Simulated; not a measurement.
Input file:

```yaml
crystal:
  lattice:
    - [-5.928012, 5.927162, -0.08506]
    - [-5.940322, -0.09737, 5.941803]
    - [0.084162, 5.926265, 5.928595]
  atoms:
    - { symbol: Ga, position: [0.0005635941, 0.0003994502, 0.002118286] }
    - { symbol: Ga, position: [0.5013072707, 0.0007171641, 0.0002609013] }
    - { symbol: Ga, position: [0.0012469929, 0.0008248906, 0.5012431681] }
    - { symbol: Ga, position: [0.500303369, 0.0011048151, 0.5015298329] }
    - { symbol: As, position: [0.8706734337, 0.887406349, 0.3718460054] }
    - { symbol: As, position: [0.3710943396, 0.8877931313, 0.3708992108] }
    - { symbol: As, position: [0.8788298118, 0.3588569969, 0.3795736521] }
    - { symbol: As, position: [0.8711001984, 0.8873095171, 0.8712088776] }
    - { symbol: As, position: [0.3790103181, 0.3589190693, 0.3806884769] }
    - { symbol: As, position: [0.3707086888, 0.886870567, 0.8717231468] }
    - { symbol: As, position: [0.878856306, 0.3584492754, 0.8795086598] }
    - { symbol: As, position: [0.3785498629, 0.3587880565, 0.8805080267] }
    - { symbol: In, position: [0.9991464041, 0.5010496327, 0.0004222081] }
    - { symbol: In, position: [0.4995338701, 0.5006520763, 0.0015961092] }
    - { symbol: In, position: [0.9996049365, 0.501218383, 0.5003010023] }
    - { symbol: In, position: [0.4996156084, 0.5016897981, 0.5015546181] }
basis:
  ecutwfc: 420
kpoints:
  mp_grid: { grid: [5, 5, 5] }
hamiltonian:
  xc: pbe
scf:
  occupations: { method: gaussian, width: 0.02 }
  n_extra_bands: 8
output:
  forces: true
  stress: true
  eigenvalues: true
  populations: true
  dos:
    method: { smearing: { sigma: 0.1, scheme: gaussian } }
    projected: true
    de: 0.02
  write_density: true
  write_potential: true
  elf: true
  volumetric_format: npy
```

Run as
```bash
dft run input.yaml --threads 4 --pin off --max-ram 9216MiB --backend cpu --events-out ev --progress --plain --runs-dir out
```

These are results of DFT PBE, scalar-relativistic, plane waves, PAW, not measurements.

From the run's log, abridged:

```
scf.n_extra_bands = 8 over 112 filled bands (N_el = 224.0): the run solves 120 bands
Pseudopotentials: kind: paw
Pseudopotential: Ga, paw, valence charge 13, recommended cutoff 420 eV (normal)
Pseudopotential: As, paw, valence charge 15, recommended cutoff 420 eV (normal)
Pseudopotential: In, paw, valence charge 13, recommended cutoff 420 eV (normal)
Functional definition: PBE
Crystal: 16 atoms, lattice volume = 426.863 Å³
Basis set: ecut = 420 eV, 8335 PW (Γ), exchange–correlation on 120×120×120 points (8 copies of the dense FFT grid, shifted against one another)
Bands: 120, of which v1, the nominal top of the filled ones, is band 112 counted from 1 (111 counted from 0)
Symmetry: 1 space group operations
Space group: P1 (ITA 1), of the structure as read, at distance tolerance 7.5e-5 Å
k-points: 63 of 125 (time reversal used)
Initial density: superposition of atomic densities (neutral atoms: chi_scale 0, normalization atom), corrected by the library's trained network
Initial wavefunctions: pseudopotential atomic-orbital guess
Functional: x = pbe(κ = 0.804, μ = 0.21951497), c = pbe(β = 0.06672455)
SCF iter   1: F=—  HF=-76376.845027 eV  |F-HF|=—  |Δ(HF+E_count)|=         —  Δρ=2.19e-3  dr2=5.80e-2  ethr=1.77e-3  ⟨swp⟩=6.0  Hψ=29022  notcnv=0
SCF iter   2: F=—  HF=-76376.822131 eV  |F-HF|=—  |Δ(HF+E_count)|=   2.29e-2  Δρ=1.12e-3  dr2=1.27e-2  ethr=2.59e-5  ⟨swp⟩=2.7  Hψ=13177  notcnv=0  defer=172
SCF iter   3: F=—  HF=-76376.819876 eV  |F-HF|=—  |Δ(HF+E_count)|=   2.25e-3  Δρ=5.27e-4  dr2=1.52e-3  ethr=5.67e-6  ⟨swp⟩=2.1  Hψ=12260  notcnv=0  defer=172
SCF iter   4: F=—  HF=-76376.819381 eV  |F-HF|=—  |Δ(HF+E_count)|=   4.96e-4  Δρ=2.29e-4  dr2=3.72e-4  ethr=6.79e-7  ⟨swp⟩=2.0  Hψ=13178  notcnv=0  defer=172
SCF iter   5: F=—  HF=-76376.819532 eV  |F-HF|=—  |Δ(HF+E_count)|=   1.52e-4  Δρ=9.00e-5  dr2=6.63e-5  ethr=1.66e-7  ⟨swp⟩=2.0  Hψ=11924  notcnv=0  defer=172
SCF iter   6: F=—  HF=-76376.819753 eV  |F-HF|=—  |Δ(HF+E_count)|=   2.20e-4  Δρ=3.29e-5  dr2=6.33e-6  ethr=2.96e-8  ⟨swp⟩=2.0  Hψ=11958  notcnv=0  defer=172
SCF iter   7: F=—  HF=-76376.819762 eV  |F-HF|=—  |Δ(HF+E_count)|=   9.90e-6  Δρ=1.28e-5  dr2=8.62e-7  ethr=2.83e-9  ⟨swp⟩=2.0  Hψ=14449  notcnv=0  defer=172
SCF iter   8: F=-76376.819764 eV  HF=-76376.819764 eV  |F-HF|=1.09e-7  |Δ(HF+E_count)|=   1.60e-6  Δρ=3.89e-6  dr2=6.42e-8  ethr=4.46e-11  ⟨swp⟩=10.2  Hψ=58509  notcnv=0
SCF 1 converged in 8 iterations: F = -76376.819764 eV  dr2 = 6.42e-8
SCF converged after 8 iterations
Free energy (F): -76376.819764 eV
Harris-Foulkes:  -76376.819764 eV  (|F-HF|=1.09e-7)
Internal energy: -76376.819764 eV  (E = F + TS)
E sigma→0 (E₀):  -76376.819764 eV
Entropy (-TS):    0.000000 eV ( 0.000 meV/atom)
Fermi energy:    7.314225 eV
--- Per-component energies (eV) ---
  E_band       = -2650.292732
  E_kinetic    = 2253.312272
  E_local      = -29591.490960  (includes V_loc(G=0)·N_el)
  E_nonlocal   = -2196.430619
  E_hartree    = 14575.106878
  E_xc         = -1766.080901
  E_vxc        = -1256.337490  (∫ρ·V_xc dr)
  E_paw        = -39260.856144  (= ΣΔE_a)
  E_vpaw       = -1009.550298  (= ΣTr[D̂ρ^β])
  E_aug_tail   = -0.000229  (compensation charges beyond the density's cutoff)
  E_ewald      = -20390.380061
  E_smearing   =  0.000000  (= −TS)
--- Forces (eV/Å), atoms counted from 1 ---
  atom   1  Ga     0.01215996    -0.00617300    -0.02510372
  atom   2  Ga     0.02721742     0.01035846     0.00226043
  atom   3  Ga     0.02277090    -0.00522242    -0.02038320
  atom   4  Ga     0.01890220     0.01251475    -0.02642712
  atom   5  As     0.00172520    -0.01019400     0.00904130
  atom   6  As    -0.00587461    -0.01008177    -0.00072006
  atom   7  As     0.01740201     0.00505294    -0.00925008
  atom   8  As    -0.00336021    -0.00213397     0.00564889
  atom   9  As     0.01311721    -0.00382244    -0.00171877
  atom  10  As    -0.00655345    -0.01597422     0.00346816
  atom  11  As     0.02087596     0.00198708    -0.00712884
  atom  12  As     0.01922053     0.00002101    -0.01508508
  atom  13  In    -0.03834573     0.00824203     0.02524717
  atom  14  In    -0.03645571     0.00775944     0.02200323
  atom  15  In    -0.03681284     0.01160865     0.02311339
  atom  16  In    -0.02598637    -0.00394234     0.01503202
--- Stress (GPa, compression-positive) ---
       -0.027735      -0.550886      -0.558932
       -0.550886      -0.056760       0.583129
       -0.558932       0.583129      -0.039189
  P = ⅓ Tr σ = -0.0412 GPa (-0.412 kbar)
--- Band table (eV; the first three rows and the last of 63) ---
  k-point 0: bands = ["-27.9244", "-27.9237", "-27.9233", "-27.9228", "-27.9226", "-27.9219", "-27.9217", "-27.9210", "-27.9183", "-27.9174", "-27.9167", "-27.9162", "-27.9155", "-27.9145", "-27.9140", "-27.9138", "-27.9132", "-27.9130", "-27.9123", "-27.9118", "-27.6528", "-27.6523", "-27.6517", "-27.6513", "-27.6477", "-27.6474", "-27.6466", "-27.6464", "-27.6442", "-27.6437", "-27.6432", "-27.6423", "-27.6347", "-27.6342", "-27.6336", "-27.6334", "-27.6330", "-27.6327", "-27.6322", "-27.6314", "-7.5698", "-7.5693", "-7.5693", "-7.5613", "-7.5361", "-7.5327", "-7.5324", "-7.5154", "-7.5147", "-7.5003", "-7.5000", "-7.4988", "-7.4788", "-7.4786", "-7.4782", "-7.4711", "-7.4707", "-7.4674",  ...
  k-point 1: bands = ["-27.9244", "-27.9237", "-27.9232", "-27.9228", "-27.9226", "-27.9220", "-27.9217", "-27.9210", "-27.9183", "-27.9174", "-27.9167", "-27.9162", "-27.9155", "-27.9145", "-27.9140", "-27.9139", "-27.9132", "-27.9131", "-27.9123", "-27.9118", "-27.6528", "-27.6523", "-27.6517", "-27.6513", "-27.6477", "-27.6474", "-27.6466", "-27.6464", "-27.6442", "-27.6437", "-27.6432", "-27.6423", "-27.6346", "-27.6342", "-27.6336", "-27.6334", "-27.6330", "-27.6327", "-27.6323", "-27.6315", "-7.5681", "-7.5677", "-7.5675", "-7.5610", "-7.5364", "-7.5334", "-7.5316", "-7.5174", "-7.5135", "-7.5013", "-7.5006", "-7.4994", "-7.4781", "-7.4778", "-7.4775", "-7.4717", "-7.4706", "-7.4681",  ...
  k-point 2: bands = ["-27.9244", "-27.9237", "-27.9232", "-27.9227", "-27.9227", "-27.9220", "-27.9218", "-27.9210", "-27.9183", "-27.9174", "-27.9167", "-27.9162", "-27.9155", "-27.9145", "-27.9140", "-27.9139", "-27.9132", "-27.9131", "-27.9123", "-27.9118", "-27.6528", "-27.6524", "-27.6517", "-27.6513", "-27.6477", "-27.6474", "-27.6465", "-27.6464", "-27.6442", "-27.6437", "-27.6432", "-27.6423", "-27.6346", "-27.6342", "-27.6336", "-27.6334", "-27.6329", "-27.6328", "-27.6323", "-27.6315", "-7.5651", "-7.5647", "-7.5636", "-7.5611", "-7.5368", "-7.5356", "-7.5285", "-7.5230", "-7.5094", "-7.5046", "-7.5011", "-7.5005", "-7.4765", "-7.4761", "-7.4759", "-7.4736", "-7.4702", "-7.4697",  ...
  k-point 62: bands = ["-27.9243", "-27.9236", "-27.9233", "-27.9227", "-27.9226", "-27.9219", "-27.9218", "-27.9211", "-27.9183", "-27.9174", "-27.9167", "-27.9162", "-27.9155", "-27.9145", "-27.9140", "-27.9139", "-27.9132", "-27.9131", "-27.9123", "-27.9118", "-27.6528", "-27.6523", "-27.6517", "-27.6513", "-27.6477", "-27.6474", "-27.6465", "-27.6464", "-27.6442", "-27.6437", "-27.6432", "-27.6423", "-27.6346", "-27.6342", "-27.6336", "-27.6333", "-27.6330", "-27.6327", "-27.6323", "-27.6315", "-7.5639", "-7.5631", "-7.5619", "-7.5615", "-7.5379", "-7.5333", "-7.5276", "-7.5267", "-7.5067", "-7.5060", "-7.5025", "-7.5007", "-7.4758", "-7.4751", "-7.4747", "-7.4744", "-7.4711", "-7.4702", ...
--- Löwdin populations: 16 sites ---
  site symbol q [e]
     0     Ga     12.9258
     1     Ga     12.9258
     2     Ga     12.9259
     3     Ga     12.9259
     4     As     15.0755
     5     As     15.0756
     6     As     15.1968
     7     As     15.0753
     8     As     15.1967
     9     As     15.0754
    10     As     15.1969
    11     As     15.1968
    12     In     12.7261
    13     In     12.7262
    14     In     12.7263
    15     In     12.7262
  spilling = 0.001351 (of n_electrons = 224.000000)
```

The calculation finished and met its thresholds.

Time: 2.8 min on 4 threads of Arm Neoverse V2, with other jobs on the host, peak memory 2.8 GiB.